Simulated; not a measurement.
The calculation used an electronic-structure code, DFT PBE, scalar-relativistic, plane waves, PAW. All cells share a 420 eV cutoff and Γ-centred k meshes spaced about 0.3 Å⁻¹ or finer (0.25 for metals, 2π included). No spin polarisation.

Relaxed structures of Yb2Sn3, with energies over the first row. Coordination counts all near atoms (those within 1.25 times the shortest distance at each site; a plus sign parts nearer from farther groups; a slash parts the counts of unlike sites).

```
#    form                 sites  V (Å³/atom)          coordination  ΔE (meV/atom)
1   P-3m1      Yb 2d; Sn 1a, 2d         29.9      Yb 11, Sn 11/6+6              0
2  P6/mmm  Yb 1a, 2d, 1b; Sn 6i         29.1  Yb 6+6/12+2/20, Sn 9             27
3   P-6m2  Yb 1f, 1c; Sn 2g, 1e         30.0  Yb 8/3+6, Sn 1+10/11             32
```

A further structure, relaxed alike:

```xyz
5
Lattice="4.4732 0.0000 0.0000 0.0000 4.4732 0.0000 0.0000 0.0000 7.9610" Properties=species:S:1:pos:R:3 pbc="T T T"
Yb    0.0000    0.0000    3.4709
Yb    2.2366    2.2366    6.3484
Sn    2.2366    0.0000    1.0279
Sn    0.0000    2.2366    1.0279
Sn    0.0000    0.0000    6.5732
```

Question: Where does it fall in the ranking, and at what energy?

Answer: It is the highest, 146 meV/atom above row 1, with space group P4mm (No. 99) and 31.9 Å³/atom. Counting all near atoms, this cell has Yb 5/8, Sn 9/10 and row 1 has Yb 11, Sn 11/6+6. Around Yb on its first site lie 1 Sn at 3.10 Å and 4 Sn at 3.31 Å; around Yb on its second site lie 4 Sn at 3.17 Å and 4 Sn at 3.46 Å; around Sn on a site of symmetry 2mm lie 6 Sn at 3.16–3.29 Å and 4 Yb at 3.31–3.46 Å; Sn on a site of symmetry 4mm is surrounded by 5 Yb at 3.10–3.17 Å and 4 Sn at 3.29 Å.

For metals, differences of a few meV/atom aren't resolved. The 4f shell of Yb is treated without a Hubbard U. Trial moments fell under 0.15 μB along the way in P-3m1, P6/mmm, P-6m2 and P4mm; another start might hold them. Row 1 has imaginary phonons (to 29i cm⁻¹ on its k mesh, which matters in a metal), so it may be a saddle point. A kick in its own cell came back all the same. Other cells relaxed within their symmetry can be saddle points.

Wall time of the runs, where recorded: PBE single point (4 runs, 5 to 10 atoms), 22 to 50 s each on one thread; PBE cell relaxation (4 runs, 5 to 10 atoms), 50 s to 2.3 min each on one thread; PBE phonon run, 2.7 min on 3 threads. They ran on Intel Xeon 6975P-C (Granite Rapids). Launch command of the longest: `dft run input.yaml --threads 3 --pin off --max-ram 7680MiB --backend cpu --events-out ev --progress --plain --runs-dir out`. The times give a sense of scale, and aren't a controlled comparison. The hosts were shared with other jobs. The program was a development build.
